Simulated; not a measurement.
Structure relaxation of Mo2C

All numbers below come from DFT PBE, scalar-relativistic, plane waves, PAW. Cutoff 420 eV, Γ-centred k mesh, Gaussian smearing, no spin polarisation in the final step.

Mo2C was placed on the cadmium chloride structure type (R-3m, No. 166), with C in place of Cd, Mo in place of Cl, at a guessed volume.

```
CELL_PARAMETERS angstrom
1.53986 0.88904 4.65076
-1.53986 0.88904 4.65076
0.00000 -1.77807 4.65076
ATOMIC_POSITIONS crystal
Mo 0.75000 0.75000 0.75000
Mo 0.25000 0.25000 0.25000
C 0.00000 0.00000 0.00000
```

Steps on the 18×18×18 mesh (3 atoms). 4 of 7 steps are shown, and the free energy counts from the last. Trial steps that were taken back and renewals of the plane-wave basis can be among the rows.

```
step  ΔF (meV/atom) V (Å³/atom) P (GPa) largest force component (eV/Å)
   1           36.0        12.73    -3.45                           0.216
   2            2.5        12.40     1.61                           0.064
   3           -0.1        12.47     0.07                           0.006
   7            0.0        12.47     0.02                           0.002
```

A final relaxation ran on a 18×18×18 mesh. The relaxed crystal, R-3m (No. 166):

```
Mo C
1.0
     1.49533    0.86333    4.83105
    -1.49533    0.86333    4.83105
     0.00000   -1.72666    4.83105
Mo C
2 1
Direct
  0.75138 0.75138 0.75138
  0.24862 0.24862 0.24862
  0.00000 0.00000 0.00000
```

| Item | Value |
| --- | --- |
| Volume per atom | 12.47 Å³ |
| Density | 9.05 g/cm³ |
| Energy over the elements | -0.07 eV/atom |
| Gap on the 18×18×18 mesh | 0 eV (a metal) |

Formation energies are uncorrected and refer to the elements' standard structures at the same level.

The final run used a 18×18×18 mesh on its 3-atom cell and 0.10 eV smearing. For metals, differences of a few meV/atom aren't resolved.

A structure relaxed within its symmetry needn't be a true minimum.

Cost: 2 runs of about 3.6 core-minutes in all, on Arm Neoverse V1 (shared hosts).